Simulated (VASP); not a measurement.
## VASP 6.6.1, PBE single-point calculation, GaP (distorted zincblende)

INCAR

```
LCHARG = .FALSE.
LWAVE = .FALSE.
LREAL = .FALSE.
PREC = Accurate
GGA = PE
NELM = 120
EDIFF = 1E-7
ISMEAR = -1
NSW = 0
ISIF = 2
SIGMA = 0.02
NBANDS = 16
ENCUT = 520
LASPH = .TRUE.
IBRION = -1
```

KPOINTS

```
KPOINTS created by Atomic Simulation Environment
0
Gamma
8 8 8
0 0 0
```

POSCAR

```
Ga P
 1.0000000000000000
     0.0154000000000000    2.7589000000000001    2.6257999999999999
     2.6598999999999999    0.0154000000000000    2.6257999999999999
     2.7084999999999999    2.8073999999999999   -0.0331000000000000
 Ga  P
   1   1
Cartesian
  2.6657111699999998  2.7891229300000000  0.0578950500000000
  1.3173536200000000  1.3309583100000000  1.3086144799999999
```

VASP ran with the recommended PBE PAW datasets (18 valence electrons in the cell).

OSZICAR

```
N       E                     dE             d eps       ncg     rms          rms(c)
DAV:   1     0.838494668937E+02    0.83849E+02   -0.88972E+03  8536   0.165E+03
DAV:   2    -0.278580660926E+01   -0.86635E+02   -0.82266E+02  9600   0.320E+02
DAV:   3    -0.920454905592E+01   -0.64187E+01   -0.63957E+01 10288   0.669E+01
DAV:   4    -0.930929583126E+01   -0.10475E+00   -0.10472E+00 10728   0.920E+00
DAV:   5    -0.931125000130E+01   -0.19542E-02   -0.19541E-02 10504   0.111E+00    0.441E+00
DAV:   6    -0.905542344438E+01    0.25583E+00   -0.39056E-01 13008   0.111E+01    0.294E+00
DAV:   7    -0.902510315268E+01    0.30320E-01   -0.10501E-01 11128   0.228E+00    0.115E+00
DAV:   8    -0.902527584080E+01   -0.17269E-03   -0.13832E-02  9872   0.140E+00    0.234E-01
DAV:   9    -0.902567682364E+01   -0.40098E-03   -0.12857E-03 10824   0.466E-01    0.740E-02
DAV:  10    -0.902574114001E+01   -0.64316E-04   -0.11387E-04 12816   0.130E-01    0.336E-02
DAV:  11    -0.902580666825E+01   -0.65528E-04   -0.84867E-05 10048   0.758E-02    0.609E-03
DAV:  12    -0.902580642804E+01    0.24021E-06   -0.30816E-06 10432   0.222E-02    0.395E-03
DAV:  13    -0.902580672071E+01   -0.29267E-06   -0.84550E-07 10984   0.644E-03    0.179E-03
DAV:  14    -0.902580670693E+01    0.13782E-07   -0.20556E-08  7680   0.135E-03
   1 F= -.90258067E+01 E0= -.90258067E+01  d E =-.544576E-11
```

From OUTCAR

```
k-points           NKPTS =    260   k-points in BZ     NKDIM =    260   number of bands    NBANDS=     16

   NELECT =      18.0000    total number of electrons

   dimension x,y,z NGX =    28 NGY =   28 NGZ =   30
   dimension x,y,z NGXF=    56 NGYF=   56 NGZF=   60

  energy-cutoff  :      520.00
  volume of cell :       39.25
      direct lattice vectors                 reciprocal lattice vectors
     0.015400000  2.758900000  2.625800000    -0.187831082  0.183444761  0.189194473
     2.659900000  0.015400000  2.625800000     0.190144768 -0.181214565  0.189285031
     2.708500000  2.807400000 -0.033100000     0.183543116  0.176919909 -0.186964316

 k-points in reciprocal lattice and weights: KPOINTS created by Atomic Simulation Env
   0.00000000  0.00000000  0.00000000       0.002
   0.12500000 -0.00000000 -0.00000000       0.004
   0.25000000 -0.00000000 -0.00000000       0.004
   0.37500000  0.00000000 -0.00000000       0.004
   0.50000000 -0.00000000 -0.00000000       0.002
  -0.00000000  0.12500000  0.00000000       0.004
   0.12500000  0.12500000 -0.00000000       0.004
   0.25000000  0.12500000 -0.00000000       0.004
   ...

 E-fermi :   5.6847

 k-point     1 :       0.0000    0.0000    0.0000
  band No.  band energies     occupation
      1      -9.6716      2.00000
      2      -9.6509      2.00000
      3      -9.6395      2.00000
      4      -9.5453      2.00000
      5      -9.5403      2.00000
      6      -7.7443      2.00000
      7       4.5857      2.00000
      8       5.0265      2.00000
      9       5.2892      2.00000
     10       6.9852      0.00000
     11       8.7189      0.00000
     12       8.9460      0.00000
     13       9.0472      0.00000
     14      13.8726      0.00000
     15      14.4053      0.00000
     16      15.2078      0.00000

 k-point     2 :       0.1250   -0.0000   -0.0000
  band No.  band energies     occupation
      1      -9.6759      2.00000
      2      -9.6489      2.00000
      3      -9.6451      2.00000
      4      -9.5453      2.00000
      5      -9.5398      2.00000
      6      -7.5328      2.00000
      7       3.5999      2.00000
      8       4.3816      2.00000
      9       4.8174      2.00000
     10       7.3615      0.00000
     11       9.1400      0.00000
     12       9.3563      0.00000
     13       9.6402      0.00000
     14      13.7999      0.00000
     15      14.5274      0.00000
     16      14.9128      0.00000

 k-point     3 :       0.2500   -0.0000   -0.0000
  band No.  band energies     occupation
      1      -9.7053      2.00000
      2      -9.6449      2.00000
      3      -9.6370      2.00000
      4      -9.5438      2.00000
      5      -9.5369      2.00000
      6      -6.9377      2.00000
      7       1.2953      2.00000
      8       3.9302      2.00000
      9       4.4164      2.00000
     10       6.9419      0.00000
     11       9.4908      0.00000
     12       9.8662      0.00000
     13      11.5540      0.00000
     14      13.8291      0.00000
     15      14.2883      0.00000
     16      14.9947      0.00000

 k-point     4 :       0.3750    0.0000   -0.0000
  band No.  band energies     occupation
      1      -9.7364      2.00000
      2      -9.6379      2.00000
      3      -9.6305      2.00000
      4      -9.5400      2.00000
      5      -9.5311      2.00000
      6      -6.1167      2.00000
      7      -0.6525      2.00000
      8       3.5808      2.00000
      9       4.1081      2.00000
     10       6.5426      0.00000
     11       9.4220      0.00000
     12       9.9029      0.00000
     13      13.0341      0.00000
     14      14.9928      0.00000
     15      15.2723      0.00000
     16      15.4918      0.00000

 k-point     5 :       0.5000   -0.0000   -0.0000
  band No.  band energies     occupation
      1      -9.7486      2.00000
      2      -9.6356      2.00000
      3      -9.6285      2.00000
      4      -9.5376      2.00000
      5      -9.5278      2.00000
      6      -5.6213      2.00000
      7      -1.5355      2.00000
      8       3.4544      2.00000
      9       3.9979      2.00000
     10       6.3989      0.00000
     11       9.3268      0.00000
     12       9.8256      0.00000
     13      13.1726      0.00000
     14      16.2519      0.00000
     15      16.7636      0.00000
     16      16.9512      0.00000

 k-point     6 :      -0.0000    0.1250    0.0000
  band No.  band energies     occupation
      1      -9.6771      2.00000
      2      -9.6565      2.00000
      3      -9.6338      2.00000
      4      -9.5456      2.00000
      5      -9.5398      2.00000
      6      -7.5299      2.00000
      7       3.4317      2.00000
      8       4.3371      2.00000
      9       5.0250      2.00000
     10       7.4548      0.00000
     11       9.0389      0.00000
     12       9.3845      0.00000
     13       9.6696      0.00000
     14      13.7594      0.00000
     15      14.4317      0.00000
     16      14.9123      0.00000

 k-point     7 :       0.1250    0.1250   -0.0000
  band No.  band energies     occupation
      1      -9.6834      2.00000
      2      -9.6511      2.00000
      3      -9.6327      2.00000
      4      -9.5504      2.00000
      5      -9.5366      2.00000
      6      -7.4542      2.00000
      7       3.5365      2.00000
      8       3.9333      2.00000
      9       4.5098      2.00000
     10       7.8381      0.00000
     11       8.6830      0.00000
     12       9.7626      0.00000
     13      10.0309      0.00000
     14      13.4177      0.00000
     15      14.7225      0.00000
     16      15.3234      0.00000

 k-point     8 :       0.2500    0.1250   -0.0000
  band No.  band energies     occupation
      1      -9.7075      2.00000
      2      -9.6402      2.00000
      3      -9.6291      2.00000
      4      -9.5537      2.00000
      5      -9.5325      2.00000
      6      -6.9805      2.00000
      7       1.9003      2.00000
      8       3.4416      2.00000
      9       3.8795      2.00000
     10       7.6216      0.00000
     11       9.1790      0.00000
     12      10.5339      0.00000
     13      10.7946      0.00000
     14      13.3496      0.00000
     15      14.8691      0.00000
     16      16.2784      0.00000

 k-point     9 :       0.3750    0.1250   -0.0000
  band No.  band energies     occupation
      1      -9.7349      2.00000
      2      -9.6310      2.00000
      3      -9.6251      2.00000
      4      -9.5510      2.00000
      5      -9.5284      2.00000
      6      -6.2127      2.00000
      7      -0.0557      2.00000
      8       3.1264      2.00000
      9       3.3316      2.00000
     10       7.3700      0.00000
     11       9.5161      0.00000
     12      10.5596      0.00000
     13      11.6018      0.00000
     14      14.8470      0.00000
     15      15.8392      0.00000
     16      16.1109      0.00000

 k-point    10 :       0.5000    0.1250   -0.0000
  band No.  band energies     occupation
      1      -9.7498      2.00000
      2      -9.6279      2.00000
      3      -9.6241      2.00000
      4      -9.5444      2.00000
      5      -9.5277      2.00000
      6      -5.5265      2.00000
      7      -1.3294      2.00000
      8       2.8929      2.00000
      9       3.1486      2.00000
     10       7.1940      0.00000
     11       9.4459      0.00000
     12      10.2633      0.00000
     13      13.1746      0.00000
     14      15.2305      0.00000
     15      16.7708      0.00000
     16      17.4226      0.00000

 k-point    11 :      -0.3750    0.1250    0.0000
  band No.  band energies     occupation
      1      -9.7446      2.00000
      2      -9.6311      2.00000
      3      -9.6247      2.00000
      4      -9.5415      2.00000
      5      -9.5318      2.00000
      6      -5.7190      2.00000
      7      -1.0040      2.00000
      8       2.7604      2.00000
      9       3.4084      2.00000
     10       7.2719      0.00000
     11       9.5494      0.00000
     12      10.0912      0.00000
     13      13.0803      0.00000
     14      14.7391      0.00000
     15      15.7446      0.00000
     16      17.6060      0.00000

 k-point    12 :      -0.2500    0.1250    0.0000
  band No.  band energies     occupation
      1      -9.7219      2.00000
      2      -9.6402      2.00000
      3      -9.6272      2.00000
      4      -9.5445      2.00000
      5      -9.5358      2.00000
      6      -6.5136      2.00000
      7       0.6074      2.00000
      8       2.9550      2.00000
      9       3.8726      2.00000
     10       7.5864      0.00000
     11       9.7661      0.00000
     12       9.9735      0.00000
     13      11.4459      0.00000
     14      13.1160      0.00000
     15      15.8356      0.00000
     16      16.6942      0.00000

 ...

  Total        1.5690279      0.8084482      1.6637655      0.2333971      0.2458254      0.7361573
  in kB       64.0490578     33.0015468     67.9163247      9.5274679     10.0348023     30.0505680
  external PRESSURE =      54.9889764 kB  Pullay stress =       0.0000000 kB

 POSITION                                       TOTAL-FORCE (eV/Angst)
 -----------------------------------------------------------------------------------
      2.66571      2.78912      0.05790        -0.073059     -0.607028     -0.710868
      1.31735      1.33096      1.30861         0.073059      0.607028      0.710868
 -----------------------------------------------------------------------------------
    total drift:                               -0.000356      0.000395     -0.000100

  FREE ENERGIE OF THE ION-ELECTRON SYSTEM (eV)
  ---------------------------------------------------
  free  energy   TOTEN  =        -9.0258067069 eV

  energy  without entropy=       -9.0258067069  energy(sigma->0) =       -9.02580671
```

```json
{
  "gap between bands v and c on the k mesh": "0.82 eV",
  "least direct gap on the k mesh": "1.70 eV",
  "pressure": "5.5 GPa",
  "largest force": "0.94 eV/Å"
}
```

Band v is the last that the valence electrons fill when counted band by band, and c is the next.
